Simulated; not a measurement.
# GdMg3 (BiF3-type structure, lowered slightly to R-3m when read at 0.01 Å)

Computed with an electronic-structure code (plane waves, PAW, 420 eV cutoff): PBE, scalar-relativistic, collinear spin, 8×8×4 k-mesh, Gaussian smearing of 0.05 eV; PAW files: the program's generated set soft_2.

```xyz
8
Lattice="0.0000 3.6812 3.6812 3.6812 0.0000 3.6812 7.3486 7.3486 0.0138" Properties=species:S:1:pos:R:3 pbc="T T T"
Gd    0.0000    0.0000    0.0000
Mg    3.6777    3.6777    3.6846
Mg    1.8399    1.8399    1.8413
Mg    5.5156    5.5156    5.5280
Gd    3.6743    3.6743    0.0069
Mg    7.3520    7.3520    3.6915
Mg    5.5142    5.5142    1.8482
Mg    9.1899    9.1899    5.5349
```

The compound is reported in the structure type of the start.

Magnetic state: antiferromagnetic, site spin moments Gd 7.13, -7.13 μB.

The run above is the reference. The same cell was run again with other input settings; several of them aren't fit for production, so the rows show the settings' effect and aren't properties of the material.

```tsv
keys changed	outcome	ΔE (meV/atom)	P (GPa)	gap on the mesh (eV)	cell moment (μB)	largest force component (eV/Å)	SCF iterations	rough core-seconds	new warnings
none (reference)	converged	0.0	0.0	metal	0.00	0.004	–	–	–
hamiltonian.hubbard: {"sites": [{"species": "Gd", "l": "f", "u_eff": 4.0}], "double_counting": "fll"}; scf.occupations.method: "gaussian" → "fermi_dirac"; scf.occupations.width: 0.05 → 0.15	converged	–	0.0	metal	0.00	0.011	12	70	anti translation declined; filled band counts differ across k points
kpoints.mp_grid.grid: [8, 8, 4] → [4, 4, 2]	converged	-6.1	-0.1	metal	0.00	0.016	11	14	anti translation declined
scf.initial_density.chi_scale: 0.0; hamiltonian.dispersion: "d3bjatm"	converged	–	-1.9	metal	0.00	0.004	11	70	anti translation declined
scf.algorithm: "direct_min"; scf.lower_state_search: "off"	converged	0.0	0.0	metal	0.00	0.004	15	220	anti translation declined
```

ΔE is the energy with the smearing extrapolated to zero. It is left out where the change alters the Hamiltonian or the spin treatment. The varied runs start from atomic densities (corrected by the program's trained start where that serves), with the default search for lower states unless a row changes it, while the reference went on from a saved state, so a magnet may end in another state whatever the setting.

Q: What happens with these changes: kpoints.mp_grid.grid: [8, 8, 4] → [4, 4, 2]; basis.ecutrho_ratio: 4 → 12; scf.mixing.preconditioner: "kerker"?

A: outcome converged, ΔE (meV/atom) -6.1, P (GPa) -0.1, gap on the mesh (eV) metal, cell moment (μB) 0.00, largest force component (eV/Å) 0.016, SCF iterations 11, rough core-seconds 19.

The pair part of a dispersion correction pulls inward (a three-body part mostly pushes out), and in metals and ionic crystals with large ions it often overbinds.

1 further run (cut off, refused for memory, with changed atoms or starts, or in doubt) is left out.

Of the reference: Without a U the 4f levels of Gd lie too near the Fermi level, so their share of the states there, and what hangs on it, is overstated. These numbers lack spin–orbit coupling. The run wasn't fully tested for a lower electronic state. Site moments are of spin, integrated over atomic spheres.

Hardware for the timed runs behind this: 2 threads of Arm Neoverse V2. The hosts were shared with other jobs. The program was a development build.
